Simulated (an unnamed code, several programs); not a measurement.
LuScN2, ordered on the rocksalt lattice (P4/mmm) with 4 atoms a cell, relaxed with PBE in the unnamed code (plane waves, PAW): the symmetry is P4/mmm (No. 123, tetragonal); a = 3.286 Å, c = 4.636 Å in the conventional setting, 12.52 Å³ an atom. Sc has 6 N at 2.32 Å; N has 2 Sc at 2.32 Å and 4 Lu at 2.32 Å; Lu has 6 N at 2.32 Å; N has 2 Lu at 2.32 Å and 4 Sc at 2.32 Å. The cell was then scaled with its shape and fractional coordinates held, which makes it stiffer than a relaxed compression. These are computed values for a spin-unpolarised cell that may be hypothetical; none is a measurement.

```csv
V (Å³/atom),E (meV/atom)
11.765,28.00
12.516,0.00
12.891,6.23
13.267,23.34
```

Task: Pass a cubic E = c₀ + c₁u + c₂u² + c₃u³, with u = V − 12.610 Å³, through these points.

Result: c₀ = 0.44, c₁ = +8.816, c₂ = 43.750, c₃ = -6.2547 (meV and Å³).

Task: Where is the minimum, and what bulk modulus follows?

Result: dE/du = 0 at u = -0.099, so V₀ = 12.51 Å³. B = V₀ d²E/dV² = 12.51 × (2c₂ + 6c₃u) = 12.51 × 91.203 = 1141 meV/Å³, and 1 meV/Å³ is 0.16022 GPa: 183 GPa. A third-order Birch-Murnaghan fit to all five points gives 12.51 Å³ and 181 GPa.

Task: Predict the energy and the pressure at the withheld volume, 12.140 Å³.

Result: With u = -0.470: E ≈ 6.61 meV and P = −dE/dV ≈ +5.84 GPa. The run gives 6.51 meV and, from its stress, +5.82 GPa.

Timing: 5 of the runs behind this (PBE single point; inputs of 4 atoms) needed 1.5 to 1.7 s of wall time each (median 1.6 s), on 2 threads of Arm Neoverse V1. Launch command: `dft run input.yaml --threads 2 --pin off --max-ram 2764MiB --backend cpu --events-out ev --progress --plain --runs-dir out`. The hosts were shared with other jobs. The unnamed code was a development build.
